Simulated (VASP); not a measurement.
# Y: energy along a vibration (SMASS = -2)

Y, Cmcm (no. 63), 2 atoms in the cell. PBE, energy along a line of displacements; PAW potentials Y_sv (PBE set).

Space group without the displacement: Fm-3m (no. 225); Mode: transverse mode at X; Step along the mode (Å): 0.01.

## Input

INCAR:
```
GGA      = PE             # functional
PREC     = Accurate       # precision mode
ENCUT    = 310            # plane-wave cutoff, eV
EDIFF    = 1E-7           # SCF threshold, eV
ALGO     = Normal         # electronic algorithm
LREAL    = False          # projectors in reciprocal space
LASPH    = True           # aspherical terms in the spheres
ISMEAR   = 1              # smearing method
SIGMA    = 0.1            # smearing width, eV
ISYM     = 0            
LWAVE    = False          # write WAVECAR
LCHARG   = False          # write CHGCAR
IBRION   = 0              # ionic algorithm
SMASS    = -2           
POTIM    = 1              # step
NSW      = 9              # ionic steps
NELMIN   = 4            
IWAVPR   = 11           
KPAR     = 2             
```

KPOINTS:
```
Automatic mesh
0
Gamma
  11 11 8
  0 0 0
```

POSCAR:
```
Y
1.0
    2.5519910612      2.5519910612      0.0000000000
   -2.5519910612      2.5519910612      0.0000000000
    0.0000000000      0.0000000000      5.1039821224
Y
2
Direct
   -0.0039185090      0.0039185090      0.0000000000
    0.5039185090      0.4960814910      0.5000000000

    0.0050000000   0.0000000000   0.0000000000
   -0.0050000000   0.0000000000   0.0000000000
```

Commands:
```
cat potpaw_PBE.64/Y_sv/POTCAR > POTCAR
mpirun -np 2 vasp_std > vasp.out
```

## Result

- Harmonic frequency (THz, negative if unstable): 3.94
- Force constant (eV/Å²): 2.83
- Cubic term (eV/Å³): 0.0
- Quartic term (eV/Å⁴): -1

Energy along the mode:

| Displacement (Å) | Energy (meV) |
|---|---|
| -0.040 | 2.260 |
| -0.030 | 1.272 |
| -0.020 | 0.565 |
| -0.010 | 0.141 |
| 0.000 | 0.000 |
| 0.010 | 0.141 |
| 0.020 | 0.565 |
| 0.030 | 1.272 |
| 0.040 | 2.260 |

OSZICAR:
```
N       E                     dE             d eps       ncg     rms          rms(c)
DAV:   1     0.608739983626E+02    0.60874E+02   -0.89223E+03 14939   0.961E+02
DAV:   2    -0.817026151485E+01   -0.69044E+02   -0.68330E+02 18641   0.218E+02
DAV:   3    -0.131007500665E+02   -0.49305E+01   -0.48660E+01 26527   0.361E+01
DAV:   4    -0.131911097923E+02   -0.90360E-01   -0.90300E-01 17217   0.535E+00
DAV:   5    -0.131938238609E+02   -0.27141E-02   -0.27140E-02 21671   0.693E-01    0.308E+01
DAV:   6    -0.128664746550E+02    0.32735E+00   -0.43021E-01 15152   0.467E+00    0.189E+01
DAV:   7    -0.128128083271E+02    0.53666E-01   -0.79542E-01 18714   0.586E+00    0.177E+00
DAV:   8    -0.128048884327E+02    0.79199E-02   -0.16536E-01 17868   0.261E+00    0.133E+00
DAV:   9    -0.128035692342E+02    0.13192E-02   -0.47600E-03 21015   0.481E-01    0.487E-01
DAV:  10    -0.128038331483E+02   -0.26391E-03   -0.26433E-03 17105   0.490E-01    0.494E-01
DAV:  11    -0.128036856485E+02    0.14750E-03   -0.26520E-04 20080   0.147E-01    0.725E-02
DAV:  12    -0.128036801356E+02    0.55129E-05   -0.24618E-05 20465   0.434E-02    0.266E-02
[... left out ...]
[... last step whole ...]
       N       E                     dE             d eps       ncg     rms          rms(c)
DAV:   1    -0.128031492609E+02    0.15204E-02   -0.10805E-01 14550   0.312E+00    0.379E-02
DAV:   2    -0.128036960056E+02   -0.54674E-03   -0.58168E-03 20143   0.543E-01    0.493E-02
DAV:   3    -0.128036942893E+02    0.17163E-05   -0.11857E-04 19929   0.687E-02    0.382E-02
DAV:   4    -0.128036831685E+02    0.11121E-04   -0.13551E-05 23336   0.439E-02    0.185E-02
DAV:   5    -0.128036815993E+02    0.15692E-05   -0.15826E-05 23336   0.427E-02    0.547E-03
DAV:   6    -0.128036814489E+02    0.15031E-06   -0.23820E-06 18806   0.162E-02    0.113E-03
DAV:   7    -0.128036814694E+02   -0.20450E-07   -0.21350E-07 15968   0.356E-03
      9 T=  1782. E= -.12573320E+02 F= -.12803681E+02 E0= -.12803696E+02  EK= 0.23036E+00 SP= 0.00E+00 SK= 0.00E+00
```

VASP 6.6.1 took 438 s on 2 cores (Intel Xeon Platinum 8375C @ 2.90GHz (Ice Lake)), a shared host.
